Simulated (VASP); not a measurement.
A run of VASP 6.6.1 is set up as follows.

File INCAR:

```
SYSTEM = BaZrO3
PREC     = Accurate       ! precision mode
ENCUT    = 520            ! plane-wave cutoff, eV
EDIFF    = 1E-6           ! SCF threshold, eV
ISMEAR   = 0              ! smearing method
SIGMA    = 0.03           ! smearing width, eV
LREAL    = .FALSE.        ! projectors in reciprocal space
LASPH    = .TRUE.         ! aspherical terms in the spheres
NELM     = 80             ! most SCF steps
ALGO     = Normal         ! electronic algorithm
ISIF     = 2              ! what is computed and relaxed
LWAVE    = .FALSE.        ! write WAVECAR
LCHARG   = .TRUE.         ! write CHGCAR
LDIPOL   = .TRUE.       
IDIPOL   = 3            
DIPOL    = 0.5 0.5 0.507
GGA      = PE             ! functional
LVHAR    = .TRUE.       
LVACPOTAV= .TRUE.       
KPAR     = 4
```

The input KPOINTS:

```
Automatic mesh
0
G
  6 6 1
  0 0 0
```

Contents of POSCAR:

```
BaZrO3                                  
1.0
    4.2349500000      0.0000000000      0.0000000000
    0.0000000000      4.2349500000      0.0000000000
    0.0000000000      0.0000000000     28.3524250000
  Ba              O               Zr            
     2     6     2
Direct
     0.0000000000000000    0.0000000000000000    0.3941789492846396
     0.0000000000000000    0.0000000000000000    0.5427298311652615
     0.5000000000000000    0.5000000000000000    0.3884710696947575
     0.0000000000000000    0.5000000000000000    0.4615244351624642
     0.5000000000000000    0.0000000000000000    0.4615244351624642
     0.5000000000000000    0.5000000000000000    0.5380823739692305
     0.0000000000000000    0.5000000000000000    0.6099629001400914
     0.5000000000000000    0.0000000000000000    0.6099629001400914
     0.5000000000000000    0.5000000000000000    0.4601402087341992
     0.5000000000000000    0.5000000000000000    0.6081069865467987
```

Potentials or basis: VASP PAW PBE potentials, release 64 (Ba_sv, O, Zr_sv).

Command:

```bash
$ cat potpaw_PBE.64/Ba_sv/POTCAR potpaw_PBE.64/O/POTCAR potpaw_PBE.64/Zr_sv/POTCAR > POTCAR
$ mpirun -np 4 vasp_std > vasp.out
```

**Question.** What does it give for the ionisation potential of the upper face?

**Answer.** 4.86 eV.

**Question.** Estimate the largest force.

**Answer.** 0.010 eV/Å.

**Question.** What does it give for the band gap on the k mesh?

**Answer.** 2.24 eV, indirect (least direct gap 2.77 eV).

Forces in eV/Å, atoms in the order of the input:
```
Ba   0.000  0.000 -0.008
Ba   0.000  0.000  0.003
O    0.000  0.000  0.004
O    0.000  0.000  0.006
O    0.000  0.000  0.006
O    0.000  0.000  0.010
O    0.000  0.000 -0.002
O    0.000  0.000 -0.002
Zr   0.000  0.000 -0.010
Zr   0.000  0.000 -0.007
```

Caveat: spin-orbit coupling is left out, which moves the levels of the heavy elements.

Run time: the VASP run behind this took 2.5 min of wall time on 4 MPI ranks of Intel Xeon Platinum 8559C (Emerald Rapids). The host was shared with other jobs.
